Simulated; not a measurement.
Input

```yaml
crystal:
  lattice:
    - [-1.6845736552, 1.6845736552, 1.6845736552]
    - [1.6845736552, -1.6845736552, 1.6845736552]
    - [1.6845736552, 1.6845736552, -1.6845736552]
  atoms:
    - { symbol: Ta, position: [0.0, 0.0, 0.0] }
hamiltonian:
  xc: pbesol
  pseudopotentials:
    kind: paw
    paw:
      Ta: "pseudopotentials/Ta.paw"
basis:
  ecutwfc: 420
  fft_grid_basis: typed
kpoints:
  mp_grid: { grid: [22, 22, 22], shift: [0, 0, 0] }
magnetization:
  spin_polarized: false
scf:
  occupations: { method: fermi_dirac, width: 0.1 }
output:
  stress: true
```

and its output:

```
Warning: the record states the generating functional pbe (its physics header spells it `PBE`), which answers neither for hamiltonian.xc's functional nor for the pbesol family's — results may be inconsistent (PPs are generated against a specific XC)
Engine: dft, x86_64-unknown-linux-gnu
Pseudopotentials: kind: paw
Pseudopotential: Ta, paw, valence charge 13, recommended cutoff 420 eV (normal) 
Functional definition: PBEsol
  exchange = pbesol_x
  correlation = pbesol_c
Crystal: 1 atoms, lattice volume = 19.122 Å³
Basis set: ecut = 420 eV, 369 PW (Γ)
Bands: 11, of which v1, the nominal top of the filled ones, is band 7 counted from 1 (6 counted from 0)
Symmetry: 48 space group operations
Space group: Im-3m (ITA 229), of the structure as read, at distance tolerance 2.7e-5 Å
k-points: 328 of 10648
Non-local potential: Ta, projectors of the file, l = 0: 3, l = 1: 2, l = 2: 2, l = 3: 1
PAW form: soft (Blöchl's): semilocal exchange-correlation on the pseudo side does not see the compensation charge
PAW frozen core: Ta, regenerated for the run's functional, and the local potential with it (the file was generated under x = pbe(κ = 0.804, μ = 0.2195149727645171), c = pbe(β = 0.06672455060314922))
PAW one-centre angular grid: Ta, 590 points (default); XC on 64 Gauss nodes
Initial density: superposition of atomic densities (neutral atoms: chi_scale 0, normalization atom), corrected by the library's trained network
Initial wavefunctions: pseudopotential atomic-orbital guess
Functional: x = pbesol(κ = 0.804, μ = 0.12345679012345678), c = pbesol(β = 0.046)
SCF iter   1: F=—  HF=-9806.453692 eV  |F-HF|=—  |Δ(HF+E_count)|=         —  Δρ=2.04e-3  dr2=2.09e-4  ethr=1.77e-3  ⟨swp⟩=5.1  Hψ=20059  notcnv=0
SCF iter   2: F=—  HF=-9806.453523 eV  |F-HF|=—  |Δ(HF+E_count)|=   1.69e-4  Δρ=9.94e-4  dr2=4.57e-5  ethr=1.61e-6  ⟨swp⟩=2.2  Hψ=8113  notcnv=0
SCF iter   3: F=—  HF=-9806.453567 eV  |F-HF|=—  |Δ(HF+E_count)|=   4.33e-5  Δρ=1.67e-4  dr2=1.89e-6  ethr=3.52e-7  ⟨swp⟩=1.1  Hψ=3679  notcnv=0
SCF iter   4: F=—  HF=-9806.453567 eV  |F-HF|=—  |Δ(HF+E_count)|=   2.75e-7  Δρ=4.67e-5  dr2=1.27e-7  ethr=1.45e-8  ⟨swp⟩=2.2  Hψ=5255  notcnv=0
iter 5 did not close the SCF: its close was put off for the readings that it lacked (scf_convergence_deferred on its scf_iter line)
SCF iter   5: F=-9806.453567 eV  HF=-9806.453567 eV  |F-HF|=2.41e-8  |Δ(HF+E_count)|=   3.22e-8  Δρ=2.84e-5  dr2=4.54e-8  ethr=9.75e-10  ⟨swp⟩=1.0  Hψ=3594  notcnv=0
SCF iter   6: F=-9806.453567 eV  HF=-9806.453567 eV  |F-HF|=5.84e-10  |Δ(HF+E_count)|=   1.98e-8  Δρ=4.85e-6  dr2=1.39e-9  ethr=3.49e-10  ⟨swp⟩=2.9  Hψ=11463  notcnv=0
SCF 1 converged in 6 iterations: F = -9806.453567 eV  dr2 = 1.39e-9
SCF converged after 6 iterations
Free energy (F): -9806.453567 eV
Harris-Foulkes:  -9806.453567 eV  (|F-HF|=5.84e-10)
Internal energy: -9806.407275 eV  (E = F + TS)
E sigma→0 (E₀):  -9806.430421 eV
Entropy (-TS):   -0.046292 eV (-46.292 meV/atom)
Fermi energy:    17.253977 eV
--- Per-component energies (eV) ---
  E_band       = -121.921567
  E_kinetic    = 363.814098
  E_local      = -584.249988  (includes V_loc(G=0)·N_el)
  E_nonlocal   = 16.888869
  E_hartree    = 199.468756
  E_xc         = -216.062819
  E_vxc        = -202.608962  (∫ρ·V_xc dr)
  E_paw        = -8272.168107  (= ΣΔE_a)
  E_vpaw       = -114.703233  (= ΣTr[D̂ρ^β])
  E_aug_tail   = 0.000121  (compensation charges beyond the density's cutoff)
  E_ewald      = -1314.311852
  E_core_change = 0.213646  (= ΣΔE_core)
  E_smearing   = -0.046292  (= −TS)
  E_closure    = 0.000000  (closes the sum)
  Σ components = -9806.453567   (vs F -9806.453567, Δ=0.00e0)
--- Stress (GPa, compression-positive) ---
      -13.953009      -0.000000       0.000000
       -0.000000     -13.953009       0.000000
        0.000000      -0.000000     -13.953009
  P = ⅓ Tr σ = -13.9530 GPa (-139.530 kbar)
```

Time and hardware: the PBEsol equation of state behind this took 5.7 s on one thread (processor not recorded). The program was a development build.
